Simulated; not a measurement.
Theory: DFT PBE, scalar-relativistic, plane waves, PAW. All cells share a 420 eV cutoff and Γ-centred k meshes spaced at most about 0.3 Å⁻¹ (2π included). No spin polarisation.

These are static total energies at zero pressure.

Question: Which of these relaxed structures of ZrTi2O6 is the lowest in energy?
A.

```
CELL_PARAMETERS angstrom
5.20089 -2.90635 0.00000
5.20089 2.90635 0.00000
-0.02240 0.00000 6.48835
ATOMIC_POSITIONS crystal
Zr 0.49687 0.50313 0.00000
Ti 0.00128 0.49840 0.33809
Ti 0.50160 0.99872 0.66191
O 0.79844 0.42471 0.17631
O 0.78707 0.77553 0.50545
O 0.41955 0.80457 0.82512
O 0.57529 0.20156 0.82369
O 0.22447 0.21293 0.49455
O 0.19543 0.58046 0.17488
```

B.

```
CELL_PARAMETERS angstrom
3.51990 0.00000 0.00000
-1.75995 3.04832 0.00000
0.00000 0.00000 8.39471
ATOMIC_POSITIONS crystal
Zr 0.00000 0.00000 0.00000
Ti 0.66667 0.33333 0.34427
Ti 0.33333 0.66667 0.65573
O 0.33333 0.66667 0.42039
O 0.00000 0.00000 0.73248
O 0.66667 0.33333 0.09307
O 0.66667 0.33333 0.57961
O 0.33333 0.66667 0.90693
O 0.00000 0.00000 0.26752
```

C.

```
CELL_PARAMETERS angstrom
-1.74367 1.74367 7.40603
1.74367 -1.74367 7.40603
1.74367 1.74367 -7.40603
ATOMIC_POSITIONS crystal
Zr 0.00000 0.00000 0.00000
Ti 0.66890 0.66890 0.00000
Ti 0.33110 0.33110 0.00000
O 0.25000 0.75000 0.50000
O 0.91229 0.41229 0.50000
O 0.58771 0.08771 0.50000
O 0.41229 0.91229 0.50000
O 0.08771 0.58771 0.50000
O 0.75000 0.25000 0.50000
```

Answer: A. The next of these, B, lies 144 meV/atom higher. Forms: A C2; B P-3m1; C I4/mmm. Counting O atoms around Ti and Zr (those within 1.25 times the shortest such distance or 1.15 times the sum of covalent radii): A has Zr 4, Ti 4; B has Zr 8, Ti 8; C has Zr 8, Ti 8. All come from invented guesses. Shaken at random and relaxed again, A came back.

Cells without such a test can be saddle points. Some types were kept out of the candidates beforehand, so the set may lack a known form.
